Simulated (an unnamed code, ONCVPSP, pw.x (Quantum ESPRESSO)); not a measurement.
# magnesium (Mg): does the ONCV potential hold in the solid?

```
Element                 : Mg (Z = 12)
Generator               : ONCVPSP 4.0.1.1 (patched build)
Type                    : optimised norm-conserving Vanderbilt (ONCV)
Functional              : PBE
Relativity              : scalar-relativistic
Frozen core             : [He] 2s2
Valence charge          : 8
Reference configuration : 2p6 3s2
Partial waves           : 3s: rc 2.80 bohr, ncon 3, nbas 7, qcut 2.2 1/bohr, 2 projectors, debl 0.8 Ha; 2p: rc 1.15 bohr, ncon 4, nbas 8, qcut 11.4 1/bohr, 2 projectors, debl 3.7 Ha; d scattering state at 0.28 Ha: rc 2.95 bohr, ncon 4, nbas 8, qcut 3.5 1/bohr, 2 projectors, debl 4 Ha
Local potential         : polynomial inside 0.80 bohr (lpopt 5, dvloc0 0 Ha)
Core correction         : Teter function, fcfact 3.5, rcfact 1.5
```

Crystal test: fcc Mg in pw.x 7.5, no spin, 13³ k-points, Fermi–Dirac smearing 0.01 Ry, cutoffs 140/560 Ry. The reference is all-electron LAPW (unnamed code) with the same functional, mesh and smearing; V0 and B0 come from Birch–Murnaghan fits to the pressures at five volumes. Errors are pseudo minus all-electron; Δ is the rms difference of the E(V) curves that follow from these fits, minima aligned, over ±6 % about the mean V0. Mesh and smearing are coarse, so the numbers serve the comparison and aren't converged zero-temperature values; the lattice is a test structure that the element need not adopt.

| V (Å³/atom) | P all-electron (GPa) | P pseudo (GPa) |
| --- | --- | --- |
| 22.038 | 1.91 | 3.51 |
| 22.618 | 0.86 | 2.31 |
| 23.198 | -0.07 | 1.25 |
| 23.778 | -0.88 | 0.31 |
| 24.358 | -1.60 | -0.51 |

All-electron: a0 = 4.524 Å (V0 = 23.15 Å³/atom), B0 = 35.0 GPa.

Pseudopotential: mean pressure error (GPa): +1.33; a0 (Å): 4.578; a0 error (%): +1.19; B0 error (%): -0.6; Δ (meV/atom): 6.4. This is a poor potential for the solid. Note: ghosts flagged at negative energy: s at -1.49 eV; GHOST(+) flags only above 600 eV. A true bound ghost makes a file unfit for plane-wave use. Atomic configuration tests: 1 of 4 tests not solved or not reliable.

At the middle volume, how do free energy and pressure move when the wave cutoff is lowered (ecutrho kept at four times it)?

```json
{"cutoff (Ry)": "63", "shift of F (meV/atom)": "+15225.1", "shift of P (GPa)": "-356.90"}
{"cutoff (Ry)": "84", "shift of F (meV/atom)": "+2097.0", "shift of P (GPa)": "-78.60"}
{"cutoff (Ry)": "112", "shift of F (meV/atom)": "+57.3", "shift of P (GPa)": "-4.97"}
```

The run at the middle volume (84 k-points, 6 iterations) took about 32 s on one core of a shared host (Intel(R) Xeon(R) 6975P-C, 192 threads, 1512 GiB, load 68).
